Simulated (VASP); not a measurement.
# GeS: screened Coulomb integrals of an active space by constrained RPA, by bond length

GeS, molecule in box, 2 atoms in the cell. PBE, constrained RPA for the effective Coulomb interaction; PAW potentials S_GW, Ge_d_GW (PBE set).

| Bond length | Target states | Empty bands asked for | Screened Coulomb integral, mean over all pairs of target states (eV) | Bare Coulomb integral, mean over all pairs (eV) |
|---|---|---|---|---|
| 1.811 Å, 0.90 times the bond of the free molecule (measured, or relaxed with PBE0-D4) | HOMO to LUMO+1 | 189 | 6.84 | 8.30 |
| 1.911 Å, 0.95 times the bond of the free molecule (measured, or relaxed with PBE0-D4) | HOMO to LUMO+1 | 190 | 6.79 | 8.26 |
| 2.113 Å, 1.05 times the bond of the free molecule (measured, or relaxed with PBE0-D4) | HOMO-1 to LUMO+1 | 194 | 6.75 | 8.37 |
| 2.213 Å, 1.10 times the bond of the free molecule (measured, or relaxed with PBE0-D4) | HOMO-1 to LUMO+1 | 196 | 6.67 | 8.27 |
| 2.415 Å, 1.20 times the bond of the free molecule (measured, or relaxed with PBE0-D4) | HOMO-1 to LUMO+1 | 200 | 6.50 | 8.10 |
| 2.616 Å, 1.30 times the bond of the free molecule (measured, or relaxed with PBE0-D4) | HOMO-1 to LUMO+1 | 204 | 6.34 | 7.94 |

Limits: rows 1, 2: bands 11 and 12 have equal energies, and equal levels are mixed arbitrarily, so single integrals with them aren't fixed; rows 3, 4, 5, 6: bands 9 and 10 have equal energies; bands 11 and 12 have equal energies, and equal levels are mixed arbitrarily, so single integrals with them aren't fixed.

## Input of the first row

INCAR.step1:
```
SYSTEM = GeS
ENCUT    = 420            ! plane-wave cutoff, eV
PREC     = Accurate       ! precision mode
ISMEAR   = -1             ! smearing method
SIGMA    = 0.02           ! smearing width, eV
LASPH    = .TRUE.         ! aspherical terms in the spheres
EDIFF    = 1E-7           ! SCF threshold, eV
GGA      = PE             ! functional
ALGO     = Normal         ! electronic algorithm
NELM     = 150            ! most SCF steps
LWAVE    = .TRUE.         ! write WAVECAR
LCHARG   = .FALSE.        ! write CHGCAR
```

INCAR.step2, as INCAR.step1 but for:
```
- NELM = 150
+ NELM = 40
+ NELMIN = 12
+ NBANDS = 199
+ LOPTICS = .TRUE.
```

INCAR.step3:
```
SYSTEM = GeS
ENCUT    = 420            ! plane-wave cutoff, eV
PREC     = Accurate       ! precision mode
ISMEAR   = -1             ! smearing method
SIGMA    = 0.02           ! smearing width, eV
LASPH    = .TRUE.         ! aspherical terms in the spheres
GGA      = PE             ! functional
ALGO     = CRPA           ! electronic algorithm
NBANDS   = 200            ! bands
ENCUTGW  = 80             ! cutoff of the response function
PRECFOCK = Fast         
LOCALIZED_BASIS= BLOCH        
LWAVE    = .FALSE.        ! write WAVECAR
LCHARG   = .FALSE.        ! write CHGCAR
NCRPA_BANDS= 10 11 12     
NTARGET_STATES= 10 11 12      
```

KPOINTS:
```
k-points
0
Gamma
  1 1 1
```

POSCAR:
```
GeS
1.0
    8.0000000000      0.0000000000      0.0000000000
    0.0000000000      8.0000000000      0.0000000000
    0.0000000000      0.0000000000      9.8100000000
S Ge
1 1
Direct
    0.5000000000      0.5000000000      0.4077024800
    0.5000000000      0.5000000000      0.5922975200
```

Commands (each step's output is kept before the next begins):
```
cat potpaw_PBE.64/S_GW/POTCAR potpaw_PBE.64/Ge_d_GW/POTCAR > POTCAR
cp INCAR.step1 INCAR
mpirun -np 4 vasp_std > vasp.out
cp INCAR.step2 INCAR
mpirun -np 4 vasp_std > vasp.out
cp INCAR.step3 INCAR
mpirun -np 4 vasp_std > vasp.out
```

VASP 6.6.1 took 44 s on 4 cores (AMD EPYC 7R43 (Zen 3)), a shared host.
